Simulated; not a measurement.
```
Al P
1.0
     0.00000    2.58067    2.58067
     2.58067    0.00000    2.58067
     2.58067    2.58067    0.00000
Al P
1 1
Direct
  0.00000 0.00000 0.00000
  0.25000 0.25000 0.25000
```

PBE orbitals, all-electron datasets in plane waves (scalar-relativistic, Gaussian nuclei), wave cutoff 2970 eV, 4×4×4 mesh, Wigner-Seitz cut of the exact exchange.

The cell is then scaled evenly to 1.128 times this volume.

Energy change of the cell: PBE -0.420 eV (mean pressure +15.3 GPa).

**Question.** What change follows for the Hartree-Fock expression on the same orbitals?

**Answer.** The Hartree-Fock expression on the same orbitals: -0.523 eV (mean pressure +19.1 GPa).

The cell is a model at fixed atoms and needn't be the relaxed known crystal. The mesh is coarse, so these steps aren't converged.
